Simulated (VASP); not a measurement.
## From an unnamed-code input to VASP: AlAs (strained zincblende)

Unnamed-code input

```yaml
crystal:
  lattice:
    - [0.0, 2.8389246377, 2.7253676522]
    - [2.8389246377, 0.0, 2.7253676522]
    - [2.8389246377, 2.8389246377, 0.0]
  atoms:
    - { symbol: Al, position: [0.0, 0.0, 0.0] }
    - { symbol: As, position: [0.25, 0.25, 0.25] }
kpoints:
  mp_grid: { grid: [8, 8, 8] }
  band_path:
    path:
      - [0.0, 0.0, 0.0]
      - [-0.5, -0.5, 0.0]
      - [-0.375, -0.375, 0.25]
      - [-0.375, 0.0, 0.375]
      - [0.0, 0.0, 0.5]
      - [-0.5, -0.25, 0.25]
    npoints: 1
hamiltonian:
  xc: pbe
scf:
  occupations: { method: fermi_dirac, width: 0.02 }
  n_extra_bands: 4
output:
  forces: true
  stress: true
  eigenvalues: true
```

Q: Translate this input to VASP.

A: 

INCAR

```
EDIFF = 1E-7
ENCUT = 520
ISIF = 2
LWAVE = .FALSE.
IBRION = -1
NSW = 0
NBANDS = 11
LCHARG = .FALSE.
PREC = Accurate
NELM = 120
GGA = PE
SIGMA = 0.02
LREAL = .FALSE.
ISMEAR = -1
LASPH = .TRUE.
```

KPOINTS

```
KPOINTS created by Atomic Simulation Environment
0
Gamma
8 8 8
0 0 0
```

KPOINTS_OPT

```
special points
6
Reciprocal
0.0000000000 0.0000000000 0.0000000000 1
-0.5000000000 -0.5000000000 0.0000000000 1
-0.3750000000 -0.3750000000 0.2500000000 1
-0.3750000000 0.0000000000 0.3750000000 1
0.0000000000 0.0000000000 0.5000000000 1
-0.5000000000 -0.2500000000 0.2500000000 1
```

POSCAR

```
Al As
 1.0000000000000000
     0.0000000000000000    2.8389246376999999    2.7253676522000001
     2.8389246376999999    0.0000000000000000    2.7253676522000001
     2.8389246376999999    2.8389246376999999    0.0000000000000000
 Al  As
   1   1
Cartesian
  0.0000000000000000  0.0000000000000000  0.0000000000000000
  1.4194623188500000  1.4194623188500000  1.3626838261000001
```

VASP ran with the recommended PBE PAW datasets (8 valence electrons in the cell). Other inputs would serve too.

|  | unnamed code | VASP |
| --- | --- | --- |
| gap between bands v and c | 1.13 eV | 1.12 eV |
| least direct gap | 2.17 eV | 2.18 eV |
| pressure | 5.2 GPa | 5.4 GPa |

The two codes use different PAW datasets and cutoffs. VASP's cell holds 8 valence electrons and the unnamed code's 18. The unnamed code's stress includes a Pulay correction; VASP's doesn't.

The PBE single point behind this (2 atoms in its input) took 24 s of wall time on one MPI rank of Intel Xeon Platinum 8488C. The command was `mpirun -np 1 vasp_std`. The host was shared with other jobs, which can slow a run.
